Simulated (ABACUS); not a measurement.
The system is AlCu.

```xyz
2
Lattice="0.0000 2.2568 2.2568 2.2568 0.0000 2.2568 2.2568 2.2568 0.0000" Properties=species:S:1:pos:R:3 pbc="T T T"
Al    3.3852    3.3852    3.3852
Cu    0.0000    0.0000    0.0000
```

The cell was built by a generator and needn't be a form met in nature.

| Quantity | Value |
| --- | --- |
| Program | ABACUS 3.10.1 |
| Task | single point |
| Functional | PBE |
| Potentials or basis | PseudoDojo NC SR 0.4.1 PBE standard |
| Cutoff | 1252 eV |
| Density cutoff | 5007 eV |
| Basis | plane waves |
| k mesh | 10 × 10 × 10 |
| Occupations | fermi-dirac, width 0.05 eV |
| Spin | no spin polarisation |

On this cell: pressure 115.8 GPa; largest force zero by symmetry; band gap on the k mesh none (metal or under the smearing width).

The same run follows on a disturbed copy (atoms moved at random, drawn with an rms of 0.05 Å):

```xyz
2
Lattice="0.0000 2.2568 2.2568 2.2568 0.0000 2.2568 2.2568 2.2568 0.0000" Properties=species:S:1:pos:R:3 pbc="T T T"
Al    3.3933    3.3597    3.3267
Cu    0.0242   -0.0111    0.0236
```

What does the disturbed cell give?

The energy (extrapolated to zero smearing) moves by +40.4 meV/atom; pressure 116.4 GPa; largest force 1.884 eV/Å; band gap on the k mesh none (metal or under the smearing width).

Forces in eV/Å, atoms in the order of the input:
```
Al   0.273  0.224  1.850
Cu  -0.273 -0.224 -1.850
```

Stress tensor (GPa, compression positive):
```
117.30 -22.72  -3.77
-22.72 117.32  -4.24
 -3.77  -4.24 114.56
```

Caveats: the pressure on the cell as given is tens of GPa (some runs); the cell as given lies far from equilibrium (some runs).

Of two timed runs behind this (PBE single point; inputs of 2 atoms), the shorter needed 8.7 s of wall time and the longer 71 s, on 4 MPI ranks of Intel Xeon Platinum 8488C (Sapphire Rapids). Launch command: `OMP_NUM_THREADS=1 mpirun -np 4 abacus > log`. The hosts were shared with other jobs.
